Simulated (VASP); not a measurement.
# W3C4 in VASP: relaxation of the atoms with PBE

Aim: the relaxation of the atoms of W3C4 with PBE.

Program: VASP 6.6.1. These are calculated values, not measurements. Logs are shortened: lines on timing, memory, paths and dates and some standing lists are left out, and cuts for length are marked.

## (1) Starting point

The cell holds a slab with vacuum, 7 atoms: a = 2.923 Å, b = 2.923 Å, c = 34.527 Å, α = 90.00°, β = 90.00°, γ = 120.00°.

The cell was built by a generator and needn't be a form met in nature.

## (2) Relaxation of the atoms, PBE

The input, INCAR:

```
PREC = Accurate
ENCUT = 520
EDIFF = 1E-7
ISMEAR = 1
SIGMA = 0.1
LREAL = False
LASPH = True
NELM = 120
ALGO = Normal
ISIF = 2
LWAVE = False
LCHARG = False
LDIPOL = True
IDIPOL = 3
DIPOL = 0.5 0.5 0.500
GGA = PE
IBRION = 2
NSW = 90
EDIFFG = -0.02
KPAR = 2
```

The input, KPOINTS:

```
Automatic mesh
0
Gamma
  13 13 1
```

The input, POSCAR:

```
W3C4
1.0
    1.4613884900      2.5311991400      0.0000000000
   -2.9227769700      0.0000000000      0.0000000000
    0.0000000000      0.0000000000     34.5273575300
C W
4 3
Selective dynamics
Direct
    0.6666670000      0.3333330000      0.3760883800  F F F
    0.6666670000      0.3333330000      0.4586961300  T T T
    0.6666670000      0.3333330000      0.5413038700  T T T
    0.6666670000      0.3333330000      0.6239116200  T T T
    0.0000000000      0.0000000000      0.4173922500  T T T
    0.0000000000      0.0000000000      0.5000000000  T T T
    0.0000000000      0.0000000000      0.5826077500  T T T
```

Potentials or basis: VASP PAW PBE potentials, release 64 (C, W_sv).

Run with:

```sh
$ cat potpaw_PBE.64/C/POTCAR potpaw_PBE.64/W_sv/POTCAR > POTCAR
$ mpirun -np 2 vasp_std > vasp.out
```

OUTCAR:

```text
PREC = Accurate
   ENCUT = 520
   EDIFF = 1E-7
   ISMEAR = 1
   LREAL = False
   LASPH = True
   NELM = 120
   ISIF = 2
   GGA = PE
   IBRION = 2
   NSW = 90
   EDIFFG = -0.02

 ion  position               nearest neighbor table
   1  0.667  0.333  0.376-   5 2.21   5 2.21   5 2.21
   2  0.667  0.333  0.459-   6 2.21   5 2.21   6 2.21   6 2.21   5 2.21   5 2.21
   3  0.667  0.333  0.541-   6 2.21   7 2.21   6 2.21   6 2.21   7 2.21   7 2.21
   4  0.667  0.333  0.624-   7 2.21   7 2.21   7 2.21
   5  0.000  0.000  0.417-   1 2.21   2 2.21   1 2.21   1 2.21   2 2.21   2 2.21   6 2.85
   6  0.000  0.000  0.500-   2 2.21   3 2.21   2 2.21   3 2.21   2 2.21   3 2.21   5 2.85   7 2.85

   7  0.000  0.000  0.583-   4 2.21   3 2.21   4 2.21   4 2.21   3 2.21   3 2.21   6 2.85

  LATTYP: Found a hexagonal cell.
 ALAT       =     2.9227770023
 C/A-ratio  =    11.8132028215

  Lattice vectors:

 A1 = (   1.4613884900,   2.5311991400,   0.0000000000)
 A2 = (  -2.9227769700,   0.0000000000,   0.0000000000)
 A3 = (   0.0000000000,   0.0000000000,  34.5273575300)

Analysis of symmetry for initial positions (statically):
=====================================================================
 Subroutine PRICEL returns:
 Original cell was already a primitive cell.

 Routine SETGRP: Setting up the symmetry group for a
 hexagonal supercell.

 Subroutine GETGRP returns: Found 12 space group operations
 (whereof 12 operations were pure point group operations)
 out of a pool of 24 trial point group operations.

The static configuration has the point symmetry D_3h.

Analysis of symmetry for dynamics (positions and initial velocities):
=====================================================================
 Subroutine PRICEL returns:
 Original cell was already a primitive cell.

 Routine SETGRP: Setting up the symmetry group for a
 hexagonal supercell.

 Subroutine GETGRP returns: Found 12 space group operations
 (whereof 12 operations were pure point group operations)
 out of a pool of 24 trial point group operations.

The dynamic configuration has the point symmetry D_3h.

Analysis of constrained symmetry for selective dynamics:
=====================================================================
 Subroutine PRICEL returns:
 Original cell was already a primitive cell.

 Routine SETGRP: Setting up the symmetry group for a
 hexagonal supercell.

 Subroutine GETGRP returns: Found  6 space group operations
 (whereof  6 operations were pure point group operations)
 out of a pool of 24 trial point group operations.

The constrained configuration has the point symmetry C_3v.

 Subroutine INISYM returns: Found  6 space group operations
 (whereof  6 operations are pure point group operations),
 and found     1 'primitive' translations

----------------------------------------------------------------------------------------

                                     Primitive cell

  volume of cell :     255.4379

  direct lattice vectors                    reciprocal lattice vectors
     1.461388490  2.531199140  0.000000000     0.000000000  0.395069666  0.000000000
    -2.922776970  0.000000000  0.000000000    -0.342140372  0.197534834  0.000000000
     0.000000000  0.000000000 34.527357530     0.000000000  0.000000000  0.028962541

  length of vectors
     2.922777002  2.922776970 34.527357530     0.395069666  0.395069671  0.028962541

  position of ions in fractional coordinates (direct lattice)
     0.666667000  0.333333000  0.376088380
     0.666667000  0.333333000  0.458696130
     0.666667000  0.333333000  0.541303870
     0.666667000  0.333333000  0.623911620
     0.000000000  0.000000000  0.417392250
     0.000000000  0.000000000  0.500000000
     0.000000000  0.000000000  0.582607750

  ion indices of the primitive-cell ions
   primitive index   ion index
                 1           1
                 2           2
[... 53 lines left out ...]
  0.384615  0.230769  0.000000      6.000000
  0.307692  0.307692  0.000000      6.000000
   k-points           NKPTS =     21   k-points in BZ     NKDIM =     21   number of bands    NBANDS=     34
   number of dos      NEDOS =    301   number of ions     NIONS =      7
   total plane-waves  NPLWV = 155520
   dimension x,y,z NGX =    24 NGY =   24 NGZ =  270
   dimension x,y,z NGXF=    48 NGYF=   48 NGZF=  540
   ions per type =               4   3
   NGX,Y,Z   is equivalent  to a cutoff of  13.65, 13.65, 13.00 a.u.
   NGXF,Y,Z  is equivalent  to a cutoff of  27.30, 27.30, 26.00 a.u.
 SYSTEM =  unknown system
   PREC   = accura    normal or accurate (medium, high low for compatibility)
   ISTART =      0    job   : 0-new  1-cont  2-samecut
   ICHARG =      2    charge: 1-file 2-atom 10-const
   ISPIN  =      1    spin polarized calculation?
   LNONCOLLINEAR =      F non collinear calculations
   LSORBIT =      F    spin-orbit coupling
   LASPH  =      T    aspherical Exc in radial PAW
   ENCUT  =  520.0 eV  38.22 Ry    6.18 a.u.   5.43  5.43 64.20*2*pi/ulx,y,z
   NELM   =    120;   NELMIN=  2; NELMDL= -5     # of ELM steps
   EDIFF  = 0.1E-06   stopping-criterion for ELM
   LREAL  =      F    real-space projection
   EDIFFG = -.2E-01   stopping-criterion for IOM
   NSW    =     90    number of steps for IOM
   IBRION =      2    ionic relax: 0-MD 1-quasi-New 2-CG
   NFREE  =      1    steps in history (QN), initial steepest desc. (CG)
   ISIF   =      2    stress and relaxation
   ISYM   =      2    0-nonsym 1-usesym 2-fastsym
   POTIM  = 0.5000    time-step for ionic-motion
   TEBEG  =    0.0;   TEEND  =   0.0 temperature during run
   PSTRESS=    0.0 pullay stress
   NELECT =      58.0000    total number of electrons
   NUPDOWN=      -1.0000    fix difference up-down
   EMIN   =  10.00;   EMAX   =-10.00  energy-range for DOS
   EFERMI =   0.00;   METHOD = LEGACY
   ISMEAR =     1;   SIGMA  =   0.10  broadening in eV -4-tet -1-fermi 0-gaus
   EFERMI_NEDOS =   21; number of points for ismear=-14 and -15
   IALGO  =     38    algorithm
   IMIX   =      4    mixing-type and parameters
     AMIX     =   0.40;   BMIX     =  1.00
     AMIX_MAG =   1.60;   BMIX_MAG =  1.00
  volume/ion in A,a.u.               =      36.49       246.25
  Fermi-wavevector in a.u.,A,eV,Ry     =   0.998748  1.887359 13.571766  0.997497
  Thomas-Fermi vector in A             =   2.130992
   LORBIT       =      0    0 simple, 1 ext, 2 COOP (PROOUT), +10 PAW based schemes
   GGA     = PE    functional components
   LHFCALC =     F    Hartree Fock is set to
   AEXX    =    0.0000 exact exchange contribution
   IVDW    =     0    specifies the selected vdW correction
   LEPSILON=     F    determine dielectric tensor
   LRPA    =     F    only Hartree local field effects (RPA)
 conjugate gradient relaxation of ions
 non-spin polarized calculation
 Methfessel and Paxton  Order N= 1 SIGMA  =   0.10
  energy-cutoff  :      520.00
  volume of cell :      255.44
 maximum number of plane-waves:      7029
 NGX is ok and might be reduce to    24
   NGX = 11   NGY = 11   NGZ =129

--------------------------------------- Ionic step        1  -------------------------------------------

 number of electron      58.0000004 magnetization

 Free energy of the ion-electron system (eV)
  ---------------------------------------------------
  ext. energy  EPLUGINS =         0.00000000
  ---------------------------------------------------
  free energy    TOTEN  =       -69.39974117 eV

  energy without entropy =      -69.39737535  energy(sigma->0) =      -69.39895256

------------------------ aborting loop because EDIFF is reached ----------------------------------------

  FORCE on cell =-STRESS in cart. coord.  units (eV):
  Direction    XX          YY          ZZ          XY          YZ          ZX
  --------------------------------------------------------------------------------------
  -------------------------------------------------------------------------------------
  Total       -0.3956068     -0.3956068     -9.3233324     -0.0000000      0.0000000      0.0000000
  in kB       -2.4813554     -2.4813555    -58.4785260     -0.0000000      0.0000000      0.0000000
  external PRESSURE =     -21.1470790 kB  Pullay stress =       0.0000000 kB
[... 104 lines left out ...]
  FREE ENERGIE OF THE ION-ELECTRON SYSTEM (eV)
  ---------------------------------------------------
  free  energy   TOTEN  =       -70.8050185311 eV

  energy  without entropy=      -70.8070786271  energy(sigma->0) =      -70.80570523

 vacuum level on the upper side and lower side of the slab       (xc-potential included)        -0.039         0.023

[... ionic steps 4 to 22 ...]

--------------------------------------- Ionic step       23  -------------------------------------------

 number of electron      58.0000004 magnetization

------------------------ aborting loop because EDIFF is reached ----------------------------------------
[... 71 lines left out ...]
  FREE ENERGIE OF THE ION-ELECTRON SYSTEM (eV)
  ---------------------------------------------------
  free  energy   TOTEN  =       -71.2462879422 eV

  energy  without entropy=      -71.2472601463  energy(sigma->0) =      -71.24661201

 dipolmoment           0.000000      0.000000     -0.000115 electrons x Angstroem

--------------------------------------- Ionic step       25  -------------------------------------------

 number of electron      58.0000004 magnetization

 dipolmoment           0.000000      0.000000      0.000053 electrons x Angstroem

 Free energy of the ion-electron system (eV)
  ---------------------------------------------------
  ext. energy  EPLUGINS =         0.00000000
  ---------------------------------------------------
  free energy    TOTEN  =       -71.24633039 eV

  energy without entropy =      -71.24729942  energy(sigma->0) =      -71.24665340

 E-fermi :  -1.7536     XC(G=0):  -4.1942

 val. band max:       -1.8133471026   @ k =   0.4615   0.0769   0.0000
 cond. band min:      -1.7284034945   @ k =   0.0000   0.0000   0.0000
 fundamental gap:      0.0849436080
 Fermi energy:        -1.7536182805

 k-point     1 :       0.0000    0.0000    0.0000
  band No.  band energies     occupation
      1     -75.5748      2.00000
      2     -75.5577      2.00000
      3     -75.5500      2.00000
      4     -40.0953      2.00000
      5     -39.8573      2.00000
      6     -39.6754      2.00000
[... 766 lines left out ...]
     33       1.0438      0.00000
     34       1.9540      0.00000

------------------------ aborting loop because EDIFF is reached ----------------------------------------

 vacuum level on the upper side and lower side of the slab       (xc-potential included)        -0.046        -0.048

  FORCE on cell =-STRESS in cart. coord.  units (eV):
  Direction    XX          YY          ZZ          XY          YZ          ZX
  --------------------------------------------------------------------------------------
  -------------------------------------------------------------------------------------
  Total        7.7563371      7.7563373     -0.3568215      0.0000000      0.0000000      0.0000000
  in kB       48.6498972     48.6498985     -2.2380832      0.0000001      0.0000000      0.0000000
  external PRESSURE =      31.6872375 kB  Pullay stress =       0.0000000 kB
[... 22 lines left out ...]
  FREE ENERGIE OF THE ION-ELECTRON SYSTEM (eV)
  ---------------------------------------------------
  free  energy   TOTEN  =       -71.2463303878 eV

  energy  without entropy=      -71.2472994215  energy(sigma->0) =      -71.24665340

 reached required accuracy - stopping structural energy minimisation

 vacuum level on the upper side and lower side of the slab         4.488         4.486
```

It took 36 min on 2 MPI ranks of Intel Xeon 6975P-C (Granite Rapids), shared host; peak memory 0.51 GiB.

What came out:

- Free energy: -71.2463 eV
- Energy gained by relaxing: 263.8 meV/atom
- Ionic steps: 25
- Band gap on the k mesh: none (metal or under the smearing width)

Step by step:
```csv
step,energy change (eV),largest force (eV/Å),pressure (GPa)
1,0.0000,5.3593,-2.11
2,-1.0519,5.1017,0.99
3,-1.4053,2.9047,-0.95
4,-1.4053,2.9544,-1.02
5,-1.5113,1.8498,-0.89
6,-1.5126,1.6983,-0.85
7,-1.5626,1.5861,-0.52
8,-1.5779,1.4818,-0.14
9,-1.6128,1.4454,-0.01
10,-1.6840,1.3364,0.46
11,-1.6520,1.9590,1.70
12,-1.7011,1.2531,0.85
13,-1.7360,1.0700,1.10
14,-1.8052,0.7787,1.95
15,-1.7822,1.1798,3.88
16,-1.8227,0.6800,2.65
17,-1.8363,0.3693,2.75
18,-1.8414,0.1855,2.88
19,-1.8436,0.1810,2.93
20,-1.8457,0.1709,3.05
21,-1.8465,0.0932,3.18
22,-1.8465,0.0940,3.15
23,-1.8465,0.0671,3.16
24,-1.8465,0.0568,3.16
25,-1.8466,0.0515,3.17
```

Final structure:
```
C W
1.0
     1.46139    2.53120    0.00000
    -2.92278    0.00000    0.00000
     0.00000    0.00000   34.52736
C W
4 3
Direct
  0.66667 0.33333 0.37609
  0.66667 0.33333 0.45183
  0.66667 0.33333 0.53253
  0.66667 0.33333 0.60814
  0.00000 0.00000 0.40786
  0.00000 0.00000 0.49217
  0.00000 0.00000 0.57642
```

Spin-orbit coupling is left out, which matters for the levels of W.
